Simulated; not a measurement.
The guess for Rb2Ge was made by a generator: species swapped into a database cell of LiMg2 (P-3m1, No. 164), with Ge on the Li sites and Rb on the Mg sites. Lengths were set from tabulated atomic sizes, so they are only a guess.

```cif
data_structure
_symmetry_space_group_name_H-M 'P 1'
_symmetry_Int_Tables_number 1
_cell_length_a 4.0566
_cell_length_b 4.0566
_cell_length_c 19.6135
_cell_angle_alpha 90.000
_cell_angle_beta 90.000
_cell_angle_gamma 120.000
_cell_volume 279.52
loop_
_atom_site_label
_atom_site_type_symbol
_atom_site_fract_x
_atom_site_fract_y
_atom_site_fract_z
_atom_site_occupancy
Rb1 Rb 0.33333 0.66667 0.91598 1
Rb2 Rb 0.66667 0.33333 0.74612 1
Rb3 Rb 0.33333 0.66667 0.25388 1
Rb4 Rb 0.66667 0.33333 0.08402 1
Ge1 Ge 0.33333 0.66667 0.58248 1
Ge2 Ge 0.66667 0.33333 0.41752 1
```

Method: DFT PBE, scalar-relativistic, plane waves, PAW. Cutoff 420 eV, Gaussian smearing, Γ-centred meshes. Cell and atoms relax first on a coarse mesh, the cell is then made exact in the group found at 0.06 to 0.08 Å, and last on a converged mesh; the steps can't lower the symmetry of their start. No spin polarisation.

A guess keeps its type if space group and coordination stay and the shape of the cell changes little (axis ratios within about 15 %, angles within 6°); the volume may change.

Q: Does this structure survive the relaxation?

A: It doesn't keep its type. The symmetry stays P-3m1 (No. 164). The volume per atom grows by 16.6 %, from 46.6 to 54.3 Å³. The shortest distance goes from 3.97 Å (Rb–Ge) to 2.69 Å (Ge–Ge). The ratio c/a of the conventional cell changes by a factor of 0.93. Counting neighbours within 15 % of an atom's shortest distance, the start has Ge 12, Rb 12 and the end Ge 3, Rb 4/6. In detail, at the end around Rb on its first site lie 6 Rb at 4.37 Å and 6 Rb at 5.09–5.21 Å; Rb on its second site has 4 Ge at 3.55–3.64 Å, 6 Rb at 4.37 Å and 3 Rb at 5.21 Å; Ge has 3 Ge at 2.69 Å and 4 Rb at 3.55–3.64 Å.

```cif
data_structure
_symmetry_space_group_name_H-M 'P 1'
_symmetry_Int_Tables_number 1
_cell_length_a 4.3681
_cell_length_b 4.3681
_cell_length_c 19.7209
_cell_angle_alpha 90.000
_cell_angle_beta 90.000
_cell_angle_gamma 120.000
_cell_volume 325.86
loop_
_atom_site_label
_atom_site_type_symbol
_atom_site_fract_x
_atom_site_fract_y
_atom_site_fract_z
_atom_site_occupancy
Rb1 Rb 0.33333 0.66667 0.88791 1
Rb2 Rb 0.66667 0.33333 0.65674 1
Rb3 Rb 0.33333 0.66667 0.34326 1
Rb4 Rb 0.66667 0.33333 0.11209 1
Ge1 Ge 0.33333 0.66667 0.52343 1
Ge2 Ge 0.66667 0.33333 0.47657 1
```

Formation energies are uncorrected and refer to the elements' standard structures at the same level.

Q: At what energy does it end?

A: +0.05 eV/atom. A positive value: parting into the elements would lower its energy.

The last run used a 12×12×2 mesh (in the run's order of axes) for its 6-atom cell and Gaussian smearing of 0.10 eV. A structure relaxed within its symmetry needn't be a true minimum. Another cell of the same search, in P2_1/m, lies 89 meV/atom lower, so this cell isn't the stable form at this level.

In counts of neighbours, a slash parts the counts of unlike sites.

Run times: 3 of the runs behind this (PBE cell relaxation; inputs of 6 atoms) needed 47 s to 2 min of wall time each, on 1 to 4 threads of Intel Xeon Platinum 8375C (Ice Lake). Launch command of the longest: `dft run input.yaml --threads 1 --pin off --max-ram 2560MiB --backend cpu --events-out ev --progress --plain --runs-dir out`. The hosts were shared, so the times are rough. The program was a development build.
